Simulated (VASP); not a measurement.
# V: nudged elastic band

V, defect, 15 atoms in the cell. PBE, nudged elastic band; PAW potentials V_sv (PBE set).

Path: a V atom hops into a neighbouring V vacancy; Moving images: 1.

## Input

INCAR.step1:
```
PREC     = Normal         # precision mode
ENCUT    = 300            # plane-wave cutoff, eV
EDIFF    = 1E-6           # SCF threshold, eV
ISMEAR   = 1              # smearing method
SIGMA    = 0.1            # smearing width, eV
LREAL    = F              # projectors in reciprocal space
LASPH    = T              # aspherical terms in the spheres
NELM     = 100            # most SCF steps
ALGO     = Normal         # electronic algorithm
LWAVE    = F              # write WAVECAR
LCHARG   = F              # write CHGCAR
ISPIN    = 2              # spin polarisation
MAGMOM   = 2 2 2 2 2 2 2 2 2 2 2 2 2 2 2 # initial moments
LMAXMIX  = 4              # l up to which the mixer works
IBRION   = 2              # ionic algorithm
NSW      = 100            # ionic steps
ISIF     = 2              # what is computed and relaxed
EDIFFG   = -0.02          # ionic threshold
POTIM    = 0.5            # step
KPAR     = 8             
```

INCAR.step3, as INCAR.step1 but for:
```
- IBRION = 2
- ISIF = 2
- EDIFFG = -0.02
- POTIM = 0.5
+ IBRION = 1
+ POTIM = 0.3
+ EDIFFG = -0.05
+ SPRING = -5
+ IMAGES = 1
```

KPOINTS:
```
k-points
0
Gamma
  4 4 4
```

00/POSCAR:
```
V
1.0
    6.0574000000      0.0000000000      0.0000000000
    0.0000000000      6.0574000000      0.0000000000
    0.0000000000      0.0000000000      6.0574000000
V
15
Direct
    0.5000000000      0.0000000000      0.0000000000
    0.0000000000      0.5000000000      0.0000000000
    0.0000000000      0.0000000000      0.5000000000
    0.2511193732      0.2511193732      0.2511193732
    0.5000000000      0.5000000000      0.0000000000
    0.5000000000      0.0000000000      0.5000000000
    0.7488806268      0.2511193732      0.2511193732
    0.0000000000      0.5000000000      0.5000000000
    0.2511193732      0.7488806268      0.2511193732
    0.2511193732      0.2511193732      0.7488806268
    0.5000000000      0.5000000000      0.5000000000
    0.7488806268      0.7488806268      0.2511193732
    0.7488806268      0.2511193732      0.7488806268
    0.2511193732      0.7488806268      0.7488806268
    0.7488806268      0.7488806268      0.7488806268
```

01/POSCAR:
```
V
1.0
    6.0574000000      0.0000000000      0.0000000000
    0.0000000000      6.0574000000      0.0000000000
    0.0000000000      0.0000000000      6.0574000000
V
15
Direct
    0.5088981179      0.0077685487      0.0077685487
    0.0077685487      0.5088981179      0.0077685487
    0.0077685487      0.0077685487      0.5088981179
    0.1333282353      0.1333282353      0.1333282353
    0.5088981179      0.5088981179      0.0077685487
    0.5088981179      0.0077685487      0.5088981179
    0.7577736467      0.2588930199      0.2588930199
    0.0077685487      0.5088981179      0.5088981179
    0.2588930199      0.7577736467      0.2588930199
    0.2588930199      0.2588930199      0.7577736467
    0.5088981179      0.5088981179      0.5088981179
    0.7577736467      0.7577736467      0.2588930199
    0.7577736467      0.2588930199      0.7577736467
    0.2588930199      0.7577736467      0.7577736467
    0.7577736467      0.7577736467      0.7577736467
```

02/POSCAR:
```
V
1.0
    6.0574000000      0.0000000000      0.0000000000
    0.0000000000      6.0574000000      0.0000000000
    0.0000000000      0.0000000000      6.0574000000
V
15
Direct
    0.5177962358      0.0155370975      0.0155370975
    0.0155370975      0.5177962358      0.0155370975
    0.0155370975      0.0155370975      0.5177962358
    0.0155370975      0.0155370975      0.0155370975
    0.5177962358      0.5177962358      0.0155370975
    0.5177962358      0.0155370975      0.5177962358
    0.7666666667      0.2666666667      0.2666666667
    0.0155370975      0.5177962358      0.5177962358
    0.2666666667      0.7666666667      0.2666666667
    0.2666666667      0.2666666667      0.7666666667
    0.5177962358      0.5177962358      0.5177962358
    0.7666666667      0.7666666667      0.2666666667
    0.7666666667      0.2666666667      0.7666666667
    0.2666666667      0.7666666667      0.7666666667
    0.7666666667      0.7666666667      0.7666666667
```

POSCAR.step1:
```
V
1.0
    6.0574000000      0.0000000000      0.0000000000
    0.0000000000      6.0574000000      0.0000000000
    0.0000000000      0.0000000000      6.0574000000
V
15
Direct
    0.5000000000      0.0000000000      0.0000000000
    0.0000000000      0.5000000000      0.0000000000
    0.0000000000      0.0000000000      0.5000000000
    0.2500000000      0.2500000000      0.2500000000
    0.5000000000      0.5000000000      0.0000000000
    0.5000000000      0.0000000000      0.5000000000
    0.7500000000      0.2500000000      0.2500000000
    0.0000000000      0.5000000000      0.5000000000
    0.2500000000      0.7500000000      0.2500000000
    0.2500000000      0.2500000000      0.7500000000
    0.5000000000      0.5000000000      0.5000000000
    0.7500000000      0.7500000000      0.2500000000
    0.7500000000      0.2500000000      0.7500000000
    0.2500000000      0.7500000000      0.7500000000
    0.7500000000      0.7500000000      0.7500000000
```

POSCAR.step2:
```
V
1.0
    6.0574000000      0.0000000000      0.0000000000
    0.0000000000      6.0574000000      0.0000000000
    0.0000000000      0.0000000000      6.0574000000
V
15
Direct
    0.5000000000      0.0000000000      0.0000000000
    0.0000000000      0.5000000000      0.0000000000
    0.0000000000      0.0000000000      0.5000000000
    0.0000000000      0.0000000000      0.0000000000
    0.5000000000      0.5000000000      0.0000000000
    0.5000000000      0.0000000000      0.5000000000
    0.7500000000      0.2500000000      0.2500000000
    0.0000000000      0.5000000000      0.5000000000
    0.2500000000      0.7500000000      0.2500000000
    0.2500000000      0.2500000000      0.7500000000
    0.5000000000      0.5000000000      0.5000000000
    0.7500000000      0.7500000000      0.2500000000
    0.7500000000      0.2500000000      0.7500000000
    0.2500000000      0.7500000000      0.7500000000
    0.7500000000      0.7500000000      0.7500000000
```

Commands (each step's output is kept before the next begins):
```
cat potpaw_PBE.64/V_sv/POTCAR > POTCAR
cp INCAR.step1 INCAR
cp POSCAR.step1 POSCAR
mpirun -np 8 vasp_std > vasp.out
cp POSCAR.step2 POSCAR
mpirun -np 8 vasp_std > vasp.out
# 00 and 02 hold the relaxed ends; the images between are interpolated (pair-distance (IDPP))
cp INCAR.step3 INCAR
mpirun -np 8 vasp_std > vasp.out
```

## Result

- Barrier (eV): 0.507
- Barrier of the reverse step (eV): 0.507
- Energy of the second end over the first (eV): 0.000
- Top of the path (share of its length): 0.50
- Length of the path (Å): 2.58
- Steps of the band: 7
- Ionic steps, all stages: 13
- Electronic steps, all stages: 177

Energy along the relaxed band:

| Image | Distance along the path (Å) | Energy above the first end (eV) | Slope along the path (eV/Å) | Largest force across the path (eV/Å) |
|---|---|---|---|---|
| 0 | 0.000 | 0.000 | relaxed end |  |
| 1 | 1.291 | 0.507 | -0.000 | 0.030 |
| 2 | 2.582 | -0.000 | relaxed end |  |

The cell is V (16 atoms) with one V atom missing.

The two ends have the same energy within 0.01 eV.

Limits: the cell holds 15 atoms, so the vacancy or interstitial meets its own images and the barrier isn't that of a lone defect; the middle image stays on the straight, symmetric line between the sites; a way around it wasn't tried; a single image in the middle can't show two humps with a dip between them, and says nothing of the springs.

VASP 6.6.1 took 661 s on 8 cores (Intel Xeon Platinum 8375C @ 2.90GHz (Ice Lake)), a shared host.
